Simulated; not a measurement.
Mn, simple cubic: geometry optimisation

Theory: DFT, RPBE, plane waves (420 eV) with PAW, scalar-relativistic. The PAW files were generated under PBE, with cores re-solved for the functional.

k-point mesh 13×13×13, Fermi-Dirac smearing 0.05 eV, starting moments 3.00 μB. Cell and atoms relax.

Starting structure:

```yaml
crystal:
  lattice:
    - [2.3324620846, 0.0, 0.0]
    - [0.0, 2.3324620846, 0.0]
    - [0.0, 0.0, 2.3324620846]
  atoms:
    - { symbol: Mn, position: [0.0, 0.0, 0.0], spin: 3.0 }
hamiltonian:
  xc: rpbe
  pseudopotentials:
    kind: paw
    paw:
      Mn: "pseudopotentials/Mn.paw"
basis:
  ecutwfc: 420
  fft_grid_basis: typed
kpoints:
  mp_grid: { grid: [13, 13, 13], shift: [0, 0, 0] }
magnetization:
  spin_polarized: true
scf:
  occupations: { method: fermi_dirac, width: 0.05 }
relax:
  max_steps: 60
  f_tol: 0.01
  cell: {}
```

Q: What cell does the relaxation end in?

A: Pm-3m (spin ignored) with a = 2.309 Å; 12.31 Å³ per atom against 12.69 at the start (-3.0 %).

Q: How much energy does the relaxation gain?

A: 5.9 meV per atom.

Path of the relaxation (the plane waves are chosen anew near the end, which can shift the energy a little):

| step | E − E(final) (meV/atom) | V (Å³/atom) | P (GPa) | max force (eV/Å) |
| --- | --- | --- | --- | --- |
| 0 | 5.92 | 12.689 | -4.96 | 0.000 |
| 1 | 1.06 | 12.478 | -2.24 | 0.000 |
| 2 | -0.16 | 12.309 | 0.06 | 0.000 |
| 3 | -0.16 | 12.314 | 0.00 | 0.000 |
| 4 | 0.00 | 12.314 | 0.01 | 0.000 |

Q: Which magnetic state does it end in?

A: ferromagnetic, net 0.62 μB per atom; moments 0.60 μB.

Time and hardware: the RPBE relaxation behind this took 7.2 s of wall time on 2 threads of Arm Neoverse V1. The host was shared with other jobs. The program was a development build.
